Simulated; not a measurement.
Au, simple cubic: geometry optimisation

Theory: DFT, PBE, plane waves (420 eV) with PAW, scalar-relativistic.

k-point mesh 12×12×12, Fermi-Dirac smearing 0.1 eV, no spin polarisation. Cell and atoms relax.

Starting structure:

```
CELL_PARAMETERS angstrom
2.63589 0.00000 0.00000
0.00000 2.63589 0.00000
0.00000 0.00000 2.63589
ATOMIC_POSITIONS crystal
Au 0.00000 0.00000 0.00000
```

Question: The pressure at the start is 18.6 GPa. By how much does the volume change?

Answer: From 18.31 to 20.75 Å³ per atom, 13.3 %. The final cell has a = 2.748 Å.

Question: How much energy does the relaxation gain?

Answer: 122.9 meV per atom.

The PBE relaxation behind this took 11 s of wall time on one thread of Intel Xeon Platinum 8259CL (Skylake/Cascade Lake). The host was shared with other jobs. The program was a development build.
